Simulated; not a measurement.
**PdSb in the zincblende structure**

Computed with an electronic-structure code (plane waves, PAW, 420 eV cutoff): PBE, scalar-relativistic, no spin polarisation, 12×12×12 k-mesh, Gaussian smearing of 0.05 eV; PAW files: the program's generated set soft_2.

```
Pd Sb
1.0
     0.00000    3.00846    3.00846
     3.00846    0.00000    3.00846
     3.00846    3.00846    0.00000
Pd Sb
1 1
Direct
  0.00000 0.00000 0.00000
  0.25000 0.25000 0.25000
```

The start was a prototype's sites filled with these elements. The Crystallography Open Database lists the compound in space group P63/mmc, so this is a trial structure.

The geometry was relaxed with PBE and stays fixed; the gap of the first row includes a band path, the others are on their meshes. A negative pressure means that the level wants a smaller cell.

| level | k-mesh | gap (eV) | P (GPa) | rough cost (core-min) |
| --- | --- | --- | --- | --- |
| PBE | 12×12×12 | metal | 0.0 | – |
| LDA | 12×12×12 | metal | -5.6 | 0.16 |
| r²SCAN | 12×12×12, 500 eV | metal | -2.1 | 0.4 |

(1) And under PBEsol (12×12×12): gap, pressure?

(2) Give the gap and the pressure for PBE with spin–orbit coupling (12×12×12).

Answers:

(1) Gap zero (metallic), pressure -3.5 GPa; cost roughly 9 core-seconds.

(2) Gap zero (metallic), pressure 0.0 GPa; cost of the order of 60 core-seconds.

**Why the levels differ.**

To first order a pressure P at this geometry moves the equilibrium volume by ΔV/V ≈ P/B0, with B0 = 71 GPa from PBE's equation of state: r²SCAN −2.09/71.1 = −2.9 %, about 26.4 Å³/atom; PBEsol −3.54/71.1 = −5.0 %, about 25.9 Å³/atom; LDA −5.62/71.1 = −7.9 %, about 25.1 Å³/atom (from 27.23). These are estimates, not relaxations, and those over 6 % overshoot where the cell shrinks, since it stiffens.

The pressures rise from LDA over PBEsol to PBE. The gradient terms favour an uneven density and so weaken the binding; PBEsol's are smaller than PBE's, and LDA has none.

The cell is a metal with an odd number of electrons, and spin polarisation wasn't tried.

Pressures are a third of the stress tensor's trace; costs are rough, on shared cores (Arm Neoverse V1).
